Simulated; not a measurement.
## TmIr₂: competing structures

All numbers below come from an electronic-structure code, DFT PBE, scalar-relativistic, plane waves, PAW, and for the lanthanide a 4f-in-core norm-conserving potential. All cells share a 690 eV cutoff and Γ-centred k meshes spaced at most about 0.3 Å⁻¹ (about 0.25 or finer for metals, 2π included). No spin polarisation.

Energies over the elements count from the elements' standard structures at the same level, with no fitted energy shifts.

These are static total energies at zero pressure. Only the structures computed here compete, so a lower one can exist. These runs have no spin–orbit coupling, which can matter for Ir.

Invented guesses and database cells were relaxed alike, and ends that match in structure were merged. ΔE counts from the first row. Coordination counts all near atoms (those within 1.25 times the shortest distance at each site; a plus sign parts nearer from farther groups). The ends were matched against large subsets of the Crystallography Open Database and the Materials Project, so a missing match doesn't prove that a structure is unreported.

```json
{"#": "1", "reached from": "a Materials Project cell", "type and space group": "cubic Laves (C15), Fd-3m (No. 227)", "atoms": "6", "Å³/atom": "17.8", "coordination": "Tm 16, Ir 6+6", "ΔE (meV/atom)": "0", "gap on mesh (eV)": "0.00", "in databases": "Materials Project, matches COD"}
{"#": "2", "reached from": "YGa2 type (P6/mmm)", "type and space group": "AlB2, P6/mmm (No. 191)", "atoms": "3", "Å³/atom": "19.8", "coordination": "Tm 12+2, Ir 3", "ΔE (meV/atom)": "275", "gap on mesh (eV)": "0.00", "in databases": "no match"}
{"#": "3", "reached from": "YbH2 type (Fm-3m)", "type and space group": "fluorite, Fm-3m (No. 225)", "atoms": "3", "Å³/atom": "20.5", "coordination": "Tm 8, Ir 4+6", "ΔE (meV/atom)": "1179", "gap on mesh (eV)": "0.00", "in databases": "no match"}
```

The lowest: Space group Fd-3m (No. 227), cubic, a = 7.525 Å. Around Tm lie 12 Ir at 3.12 Å and 4 Tm at 3.26 Å; Ir has 6 Ir at 2.66 Å and 6 Tm at 3.12 Å. Its energy over the elements is −0.84 eV/atom. It is a structure that the Crystallography Open Database (COD) lists.

```
Tm Ir
1.0
     0.00000    3.76232    3.76232
     3.76232    0.00000    3.76232
     3.76232    3.76232    0.00000
Tm Ir
2 4
Cartesian
  5.6435 5.6435 5.6435
  3.7623 3.7623 3.7623
  0.9406 0.9406 0.9406
  0.9406 2.8217 2.8217
  2.8217 0.9406 2.8217
  2.8217 2.8217 0.9406
```

The second: Space group P6/mmm (No. 191), hexagonal, a = 4.281 Å, c = 3.739 Å. Tm is surrounded by 12 Ir at 3.10 Å and 2 Tm at 3.74 Å; Ir has 3 Ir at 2.47 Å and 6 Tm at 3.10 Å. Counting all near atoms, the first has Tm 16, Ir 6+6 and the second has Tm 12+2, Ir 3. Cells relaxed within their symmetry can be saddle points. Some candidate types were left out of the draw beforehand, so a known form may be missing.

The lanthanide is trivalent by construction, without f bands, f moments or other valences. The reference runs of the other elements, and any phases without the lanthanide, used 420 eV, which shifts energies against them by under 10 meV/atom. The lanthanide's reference is the lowest of its hcp, dhcp and fcc cells.
